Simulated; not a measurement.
The calculation used an electronic-structure code, DFT PBE, scalar-relativistic, plane waves, PAW. All cells share a 420 eV cutoff and Γ-centred k meshes spaced at most about 0.3 Å⁻¹ (about 0.25 or finer for metals, 2π included). No spin polarisation.

Temperature and zero-point effects are left out.

Question: Which of these relaxed structures of La₂LuN₃ is the lowest in energy?
A. Space group P-3m1 (No. 164), trigonal, a = 3.619 Å, c = 8.938 Å. La has 6 N at 2.61–2.62 Å and 3 Lu at 3.57 Å; Lu is surrounded by 6 N at 2.48 Å and 6 La at 3.57 Å; N on a site of symmetry -3m has 6 La at 2.62 Å; N on a site of symmetry 3m is surrounded by 3 Lu at 2.48 Å and 3 La at 2.61 Å.
B. Space group P4/mmm (No. 123), tetragonal, a = 5.221 Å, c = 4.629 Å. La has 2 N at 2.31 Å, 2 N at 2.61 Å and 4 Lu at 3.49 Å; Lu is surrounded by 2 N at 2.31 Å, 4 N at 2.61 Å and 8 La at 3.49 Å; around N on a site of symmetry mmm lie 2 La at 2.31 Å and 2 Lu at 2.61 Å; around N on a site of symmetry 4/mmm lie 2 Lu at 2.31 Å and 4 La at 2.61 Å.

Answer: A. The other, B, lies 0.66 eV/atom higher. Counting N atoms around La and Lu (those within 1.25 times the shortest such distance or 1.15 times the sum of covalent radii; a plus sign parts nearer from farther groups): A has La 6, Lu 6; B has La 2+2, Lu 2+4. Both come from invented guesses.

Cells relaxed within their symmetry can be saddle points. Some types were kept out of the candidates beforehand, so the set may lack a known form.
